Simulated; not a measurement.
Structure: ZnSnN2 as one 4-atom ordering (P3m1) on the wurtzite lattice, at its r2SCAN minimum. It is trigonal, P3m1 (No. 156); conventional cell a = 3.388 Å, c = 5.465 Å, 13.58 Å³ an atom. Zn is surrounded by 4 N at 2.03–2.10 Å; Sn is surrounded by 4 N at 2.02–2.11 Å; N is surrounded by 1 Zn at 2.10 Å and 3 Sn at 2.11 Å; N is surrounded by 1 Sn at 2.02 Å and 3 Zn at 2.03 Å.

```yaml
crystal:
  lattice:
    - [3.38847, 0.00000, 0.00000]
    - [-1.69423, 2.93450, 0.00000]
    - [0.00000, 0.00000, 5.46457]
  atoms:
    - { symbol: Zn, position: [0.33333, 0.66667, 0.98423] }
    - { symbol: Sn, position: [0.66667, 0.33333, 0.51410] }
    - { symbol: N, position: [0.33333, 0.66667, 0.36853] }
    - { symbol: N, position: [0.66667, 0.33333, 0.88313] }
```

The questions ask for values computed with an electronic-structure code on this geometry. (Calculated; non-magnetic; the phase may be known or hypothetical.)

Problem. What gap does PBE give, and where are the band edges?

Solution. With PBE the bands overlap by 0.03 eV (counted from 1, band 18 peaks at Γ and band 19 bottoms out at Γ–A (0.40 of the way from Γ)): no gap.

Problem. What does LDA give for the gap (12×12×6 mesh)?

Solution. LDA gives no gap: the lowest nominally empty band dips 0.04 eV below the top of the last filled one (its bottom at Γ–A (0.40 of the way from Γ), the top at Γ), so the cell is a metal or semimetal at this level.

Problem. Estimate the gap with PBE+SOC on 12×12×6.

Solution. PBE+SOC gives no gap: the lowest nominally empty band dips 0.01 eV below the top of the last filled one (its bottom at Γ–A (0.33 of the way from Γ), the top at Γ), so the cell is a metal or semimetal at this level.

Problem. Estimate the gap with r2SCAN on 12×12×6.

Solution. r2SCAN gives no gap: the lowest nominally empty band dips 0.01 eV below the top of the last filled one (its bottom at Γ–A (0.33 of the way from Γ), the top at Γ), so the cell is a metal or semimetal at this level.

Problem. Roughly how does the cost of the PBE+SOC run (12×12×6) compare with r2SCAN's (12×12×6)?

Solution. About 2.2 times as much (2.6 core-minutes against 70 core-seconds, on 2 threads of Arm Neoverse N1 (shared host)).

Only the levels marked +SOC include spin-orbit coupling.

Where an edge lies off the special points, it is a point of the mesh or the k point where a search put PBE's edge or least direct gap, reused for the other functionals, whose own edges may lie a little apart; PBE's own value is read along its path and can be a few hundredths of an eV high.

Set aside, since their points miss a band edge that the other levels read or their mesh is too coarse: PBE0.
